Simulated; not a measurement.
# What a trial cell of Y2Pd2Pb relaxes into

The calculation used an electronic-structure code, DFT PBE, scalar-relativistic, plane waves, PAW. Cutoff 420 eV, Γ-centred k mesh, Gaussian smearing, no spin polarisation in the final step.

Y2Pd2Pb was placed on the sites of a reported Mn2ZnAs2 cell (P-3m1, No. 164), with Pb in place of Zn, Y in place of Mn, Pd in place of As, at a guessed volume.

```yaml
crystal:
  lattice:
    - [4.40323, 0.00000, 0.00000]
    - [-2.20162, 3.81331, 0.00000]
    - [0.00000, 0.00000, 7.05978]
  atoms:
    - { symbol: Y, position: [0.33333, 0.66667, 0.36944] }
    - { symbol: Y, position: [0.66667, 0.33333, 0.63056] }
    - { symbol: Pd, position: [0.33333, 0.66667, 0.76793] }
    - { symbol: Pd, position: [0.66667, 0.33333, 0.23207] }
    - { symbol: Pb, position: [0.00000, 0.00000, 0.00000] }
```

Cell and atoms relax at zero pressure; the relaxation can't lower the symmetry of the start. After a coarse first stage the cell is made exact in the group found at 0.06 Å.

Energies over the elements count from the elements' standard structures at the same level, with no empirical corrections.

Question: What does it relax into?

Answer: It keeps P-3m1 (No. 164), but not the shape of the type it started on. Conventional cell: a = 4.924 Å, c = 5.929 Å. Around Y lie 5 Pd at 2.89–3.03 Å, 3 Pb at 3.37 Å and 3 Y at 3.65 Å; Pd has 5 Y at 2.89–3.03 Å and 3 Pb at 3.09 Å; Pb is coordinated by 6 Pd at 3.09 Å and 6 Y at 3.37 Å.

```xyz
5
Lattice="4.9244 0.0000 0.0000 -2.4622 4.2647 0.0000 0.0000 0.0000 5.9294" Properties=species:S:1:pos:R:3 pbc="T T T"
Y     0.0000    2.8431    1.8180
Y     2.4622    1.4216    4.1114
Pd    0.0000    2.8431    4.7129
Pd    2.4622    1.4216    1.2165
Pb    0.0000    0.0000    0.0000
```

Question: What are its volume, energy, density and gap?

Answer: The volume per atom is 24.90 Å³ and the density is 7.97 g/cm³. The energy over the elements is -0.63 eV/atom and the gap on the 12×12×6 mesh is 0 eV (a metal).

The final run used a 12×12×6 mesh on its 5-atom cell and 0.10 eV smearing. The k mesh leaves about 4 meV/atom of noise in metals. Spin–orbit coupling is left out. Symmetry constrained the relaxation, so the result can be a saddle point. The steps took of the order of 2.9 core-minutes in all.